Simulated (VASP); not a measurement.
## Input and output of a VASP PBE single-point calculation on GaP (distorted wurtzite)

INCAR

```
ENCUT = 520
GGA = PE
ISIF = 2
IBRION = -1
LCHARG = .FALSE.
PREC = Accurate
NBANDS = 26
EDIFF = 1E-7
ISMEAR = -1
LASPH = .TRUE.
LWAVE = .FALSE.
NELM = 120
NSW = 0
SIGMA = 0.02
LREAL = .FALSE.
```

KPOINTS

```
KPOINTS created by Atomic Simulation Environment
0
Gamma
6 6 4
0 0 0
```

POSCAR

```
Ga P
 1.0000000000000000
     3.8332000000000002    0.0233000000000000   -0.0126000000000000
    -1.8964000000000001    3.3226000000000000    0.0426000000000000
    -0.0207000000000000    0.0693000000000000    6.4509999999999996
 Ga  P
   2   2
Cartesian
 -0.0065641400000000  2.2418896699999999  6.4114380199999994
  1.9150907000000001  1.2257317299999999  3.2410650399999996
 -0.0215796699999999  2.2714867900000000  2.4481788399999997
  1.8819799900000000  1.2003239000000001  5.6384288799999993
```

VASP ran with the recommended PBE PAW datasets (36 valence electrons in the cell).

Command

```
mpirun -np 1 vasp_std
```

OSZICAR

```
N       E                     dE             d eps       ncg     rms          rms(c)
DAV:   1     0.246869603001E+03    0.24687E+03   -0.17239E+04  3986   0.204E+03
DAV:   2     0.113603394617E+02   -0.23551E+03   -0.22623E+03  4288   0.444E+02
DAV:   3    -0.176589732182E+02   -0.29019E+02   -0.28560E+02  4946   0.125E+02
DAV:   4    -0.186329689347E+02   -0.97400E+00   -0.97080E+00  4708   0.233E+01
DAV:   5    -0.186599469713E+02   -0.26978E-01   -0.26950E-01  5376   0.358E+00    0.598E+00
DAV:   6    -0.181544397529E+02    0.50551E+00   -0.89528E-01  5550   0.135E+01    0.364E+00
DAV:   7    -0.181066320451E+02    0.47808E-01   -0.41479E-01  4638   0.351E+00    0.153E+00
DAV:   8    -0.181081252513E+02   -0.14932E-02   -0.77276E-02  4930   0.379E+00    0.187E-01
DAV:   9    -0.181070469374E+02    0.10783E-02   -0.12174E-02  4944   0.196E+00    0.708E-02
DAV:  10    -0.181072815046E+02   -0.23457E-03   -0.14068E-03  4942   0.330E-01    0.490E-02
DAV:  11    -0.181074556275E+02   -0.17412E-03   -0.27627E-04  4492   0.113E-01    0.282E-02
DAV:  12    -0.181074654244E+02   -0.97969E-05   -0.27662E-05  5304   0.386E-02    0.196E-02
DAV:  13    -0.181074648710E+02    0.55346E-06   -0.96631E-06  4860   0.325E-02    0.426E-03
DAV:  14    -0.181074651206E+02   -0.24961E-06   -0.12244E-06  4938   0.817E-03    0.119E-03
DAV:  15    -0.181074651566E+02   -0.35989E-07   -0.76310E-08  2908   0.285E-03
   1 F= -.18107465E+02 E0= -.18107465E+02  d E =-.205018E-10
```

From OUTCAR

```
k-points           NKPTS =     76   k-points in BZ     NKDIM =     76   number of bands    NBANDS=     26

   NELECT =      36.0000    total number of electrons

   dimension x,y,z NGX =    30 NGY =   28 NGZ =   48
   dimension x,y,z NGXF=    60 NGYF=   56 NGZF=   96

  energy-cutoff  :      520.00
  volume of cell :       82.44
      direct lattice vectors                 reciprocal lattice vectors
     3.833200000  0.023300000 -0.012600000     0.259974145  0.148392024 -0.000759898
    -1.896400000  3.322600000  0.042600000    -0.001833933  0.299963779 -0.003228252
    -0.020700000  0.069300000  6.451000000     0.000519888 -0.001691012  0.155034560

 k-points in reciprocal lattice and weights: KPOINTS created by Atomic Simulation Env
   0.00000000  0.00000000  0.00000000       0.007
   0.16666667 -0.00000000  0.00000000       0.014
   0.33333333 -0.00000000  0.00000000       0.014
   0.50000000  0.00000000  0.00000000       0.007
   0.00000000  0.16666667  0.00000000       0.014
   0.16666667  0.16666667  0.00000000       0.014
   0.33333333  0.16666667  0.00000000       0.014
   0.50000000  0.16666667  0.00000000       0.014
   ...

 E-fermi :   5.0879

 k-point     1 :       0.0000    0.0000    0.0000
  band No.  band energies     occupation
      1     -10.1909      2.00000
      2     -10.1462      2.00000
      3     -10.1382      2.00000
      4     -10.0545      2.00000
      5     -10.0517      2.00000
      6     -10.0328      2.00000
      7      -9.9948      2.00000
      8      -9.9832      2.00000
      9      -9.9103      2.00000
     10      -9.9017      2.00000
     11      -7.9120      2.00000
     12      -6.0389      2.00000
     13      -1.9401      2.00000
     14       3.2594      2.00000
     15       3.5437      2.00000
     16       4.3781      2.00000
     17       4.4728      2.00000
     18       4.6991      2.00000
     19       5.9677      0.00000
     20       6.2133      0.00000
     21       8.1523      0.00000
     22       8.4210      0.00000
     23       8.5025      0.00000
     24       9.7983      0.00000
     25      10.2539      0.00000
     26      12.5507      0.00000

 k-point     2 :       0.1667   -0.0000    0.0000
  band No.  band energies     occupation
      1     -10.2037      2.00000
      2     -10.1403      2.00000
      3     -10.1315      2.00000
      4     -10.0581      2.00000
      5     -10.0520      2.00000
      6     -10.0332      2.00000
      7      -9.9944      2.00000
      8      -9.9740      2.00000
      9      -9.9113      2.00000
     10      -9.9040      2.00000
     11      -7.5971      2.00000
     12      -5.7773      2.00000
     13      -1.7878      2.00000
     14       1.5580      2.00000
     15       2.5203      2.00000
     16       2.9956      2.00000
     17       4.0874      2.00000
     18       4.3102      2.00000
     19       6.8689      0.00000
     20       7.1881      0.00000
     21       8.6086      0.00000
     22       8.8954      0.00000
     23       9.0182      0.00000
     24      10.4041      0.00000
     25      11.0163      0.00000
     26      11.0735      0.00000

 k-point     3 :       0.3333   -0.0000    0.0000
  band No.  band energies     occupation
      1     -10.2318      2.00000
      2     -10.1338      2.00000
      3     -10.1177      2.00000
      4     -10.0663      2.00000
      5     -10.0467      2.00000
      6     -10.0446      2.00000
      7      -9.9792      2.00000
      8      -9.9580      2.00000
      9      -9.9182      2.00000
     10      -9.8991      2.00000
     11      -6.7349      2.00000
     12      -5.1644      2.00000
     13      -1.9474      2.00000
     14       0.0237      2.00000
     15       0.3534      2.00000
     16       2.2687      2.00000
     17       3.0719      2.00000
     18       3.6638      2.00000
     19       6.4701      0.00000
     20       7.4947      0.00000
     21       8.5437      0.00000
     22       9.4661      0.00000
     23       9.5419      0.00000
     24      11.5002      0.00000
     25      12.0230      0.00000
     26      13.0752      0.00000

 k-point     4 :       0.5000    0.0000    0.0000
  band No.  band energies     occupation
      1     -10.2456      2.00000
      2     -10.1353      2.00000
      3     -10.1115      2.00000
      4     -10.0706      2.00000
      5     -10.0477      2.00000
      6     -10.0419      2.00000
      7      -9.9708      2.00000
      8      -9.9521      2.00000
      9      -9.9215      2.00000
     10      -9.8936      2.00000
     11      -5.9350      2.00000
     12      -5.0072      2.00000
     13      -2.2933      2.00000
     14      -1.2644      2.00000
     15       0.5808      2.00000
     16       1.9629      2.00000
     17       2.2402      2.00000
     18       3.3979      2.00000
     19       6.2482      0.00000
     20       7.4187      0.00000
     21       8.3368      0.00000
     22       9.4767      0.00000
     23      10.2857      0.00000
     24      10.5853      0.00000
     25      12.4712      0.00000
     26      14.0534      0.00000

 k-point     5 :       0.0000    0.1667    0.0000
  band No.  band energies     occupation
      1     -10.2049      2.00000
      2     -10.1381      2.00000
      3     -10.1339      2.00000
      4     -10.0578      2.00000
      5     -10.0524      2.00000
      6     -10.0319      2.00000
      7      -9.9874      2.00000
      8      -9.9847      2.00000
      9      -9.9153      2.00000
     10      -9.8996      2.00000
     11      -7.6004      2.00000
     12      -5.7832      2.00000
     13      -1.7772      2.00000
     14       1.7340      2.00000
     15       2.6984      2.00000
     16       2.8299      2.00000
     17       4.0333      2.00000
     18       4.1729      2.00000
     19       6.7724      0.00000
     20       7.1806      0.00000
     21       8.5263      0.00000
     22       8.8190      0.00000
     23       9.0984      0.00000
     24      10.3101      0.00000
     25      11.1646      0.00000
     26      11.2626      0.00000

 k-point     6 :       0.1667    0.1667    0.0000
  band No.  band energies     occupation
      1     -10.2213      2.00000
      2     -10.1377      2.00000
      3     -10.1228      2.00000
      4     -10.0620      2.00000
      5     -10.0512      2.00000
      6     -10.0371      2.00000
      7      -9.9850      2.00000
      8      -9.9676      2.00000
      9      -9.9186      2.00000
     10      -9.8992      2.00000
     11      -7.0193      2.00000
     12      -5.3408      2.00000
     13      -1.7114      2.00000
     14       0.6498      2.00000
     15       0.9800      2.00000
     16       1.7470      2.00000
     17       3.1364      2.00000
     18       3.5633      2.00000
     19       7.6550      0.00000
     20       8.0737      0.00000
     21       8.5828      0.00000
     22       8.8540      0.00000
     23       9.9558      0.00000
     24      10.2809      0.00000
     25      10.9478      0.00000
     26      12.3216      0.00000

 k-point     7 :       0.3333    0.1667    0.0000
  band No.  band energies     occupation
      1     -10.2383      2.00000
      2     -10.1349      2.00000
      3     -10.1168      2.00000
      4     -10.0656      2.00000
      5     -10.0492      2.00000
      6     -10.0417      2.00000
      7      -9.9727      2.00000
      8      -9.9578      2.00000
      9      -9.9184      2.00000
     10      -9.8991      2.00000
     11      -6.0493      2.00000
     12      -4.9290      2.00000
     13      -2.1101      2.00000
     14      -0.8137      2.00000
     15       0.5047      2.00000
     16       1.1409      2.00000
     17       2.3438      2.00000
     18       2.5703      2.00000
     19       7.6080      0.00000
     20       7.9891      0.00000
     21       8.5248      0.00000
     22       9.8797      0.00000
     23      10.3279      0.00000
     24      11.2443      0.00000
     25      12.0975      0.00000
     26      12.5833      0.00000

 k-point     8 :       0.5000    0.1667    0.0000
  band No.  band energies     occupation
      1     -10.2401      2.00000
      2     -10.1355      2.00000
      3     -10.1131      2.00000
      4     -10.0671      2.00000
      5     -10.0474      2.00000
      6     -10.0433      2.00000
      7      -9.9734      2.00000
      8      -9.9546      2.00000
      9      -9.9167      2.00000
     10      -9.8999      2.00000
     11      -6.0032      2.00000
     12      -4.9290      2.00000
     13      -2.1409      2.00000
     14      -0.9460      2.00000
     15       0.5758      2.00000
     16       1.1322      2.00000
     17       2.4194      2.00000
     18       2.5615      2.00000
     19       7.5448      0.00000
     20       8.0555      0.00000
     21       8.4803      0.00000
     22       9.8079      0.00000
     23      10.3697      0.00000
     24      11.1757      0.00000
     25      12.1064      0.00000
     26      12.5632      0.00000

 ...

  Total        2.3569051      0.6369569     -0.8643214     -0.4665924     -0.4413862     -0.1487619
  in kB       45.8076012     12.3795692    -16.7985078     -9.0684504     -8.5785562     -2.8912608
  external PRESSURE =      13.7962209 kB  Pullay stress =       0.0000000 kB

 POSITION                                       TOTAL-FORCE (eV/Angst)
 -----------------------------------------------------------------------------------
     -0.00656      2.24189      6.41144        -0.359601      0.581697      0.828569
      1.91509      1.22573      3.24107        -0.202236     -0.508537     -0.033803
     -0.02158      2.27149      2.44818         0.192524      0.458392     -0.520951
      1.88198      1.20032      5.63843         0.369313     -0.531552     -0.273816
 -----------------------------------------------------------------------------------
    total drift:                                0.000055      0.000375     -0.001515

  FREE ENERGIE OF THE ION-ELECTRON SYSTEM (eV)
  ---------------------------------------------------
  free  energy   TOTEN  =       -18.1074651566 eV

  energy  without entropy=      -18.1074651566  energy(sigma->0) =      -18.10746516
```

```
gap between bands v and c on the k mesh : 1.27 eV
least direct gap on the k mesh          : 1.27 eV
pressure                                : 1.4 GPa
largest force                           : 1.07 eV/Å
```

Band v is the last that the valence electrons fill when counted band by band, and c is the next.

The run took about 3.7 min on one core of a shared host (Intel Xeon Platinum 8488C) and held 0.27 GiB at most.
